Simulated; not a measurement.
Method: DFT PBE, scalar-relativistic, plane waves, PAW. Cutoff 420 eV, Γ-centred meshes of about 0.25 Å⁻¹ or finer for metals and 0.3 Å⁻¹ for insulators (2π included), Gaussian smearing. No spin polarisation.

All energies are static (0 K, no zero-point motion).

Two relaxed structures of Ge2SbO4:

A. Space group P1 (No. 1), triclinic, a = 4.742 Å, b = 5.218 Å, c = 5.467 Å, α = 88.7°, β = 85.6°, γ = 68.0°. Around Ge on its first site lie 3 O at 1.82–1.86 Å; around Ge on its second site lie 3 O at 1.81–1.84 Å and 1 Sb at 2.73 Å; around Sb lie 2 O at 1.99–2.05 Å and 1 Ge at 2.73 Å; around O on its first site lie 1 Ge at 1.81 Å and 1 Sb at 2.05 Å; O on its second site has 1 Ge at 1.82 Å and 1 Sb at 1.99 Å; 2 more sites not described.

B. Space group Cm (No. 8), monoclinic, a = 12.212 Å, b = 2.948 Å, c = 6.017 Å, β = 111.1°. Around Ge on its first site lie 3 O at 1.82–1.89 Å; Ge on its second site has 3 O at 1.85–1.87 Å and 3 O at 2.04–2.11 Å; around Sb lie 1 O at 2.04 Å and 2 Sb at 2.95 Å; O on its first site is surrounded by 2 Ge at 1.89 Å and 1 Ge at 2.11 Å; around O on its second site lie 2 Ge at 1.82–1.85 Å; 2 more sites not described.

Task: Which is lower in energy, and by how much?

Result: A is lower, by 10 meV/atom. A has space group P1 (No. 1), 17.9 Å³/atom and no gap on its mesh; B has space group Cm (No. 8), 14.4 Å³/atom and no gap. Counting O atoms around Ge and Sb (those within 1.25 times the shortest such distance or 1.15 times the sum of covalent radii, 1.27 where that leaves under three; a plus sign parts nearer from farther groups; a slash parts the counts of unlike sites), A has Ge 3, Sb 2 and B has Ge 3/3+3, Sb 1. B holds Sb–Sb chains (shortest 2.95 Å); in A the shortest Sb–Sb distance is 4.74 Å. Both come from trial cells of a structure search, whose lowest cell (P-3m1, 17.5 Å³/atom) lies 37 meV/atom below the lower of the two.

For metals, differences of a few meV/atom aren't resolved. Weakly bound directions are ill-defined at this level, which has no dispersion term (Cm), and this can change margins and order among such cells. These runs have no spin–orbit coupling, which can matter for Sb. In P1, Cm an odd number of electrons in the primitive cell allows no gap without spin; a larger cell or a magnetic state could open one. Cells relaxed within their symmetry can be saddle points. Some candidate types were left out of the draw beforehand, so a known form may be missing.

Run times: 3 of the runs behind this (PBE cell relaxation; inputs of 7 atoms) took 39 s to 18 min of wall time each, on 1 to 4 threads of Intel Xeon at 2.5 GHz (Skylake/Cascade Lake). Launch command of the longest: `dft run input.yaml --threads 1 --pin off --max-ram 2560MiB --backend cpu --events-out ev --progress --plain --runs-dir out`. The hosts were shared with other jobs. The program was a development build.
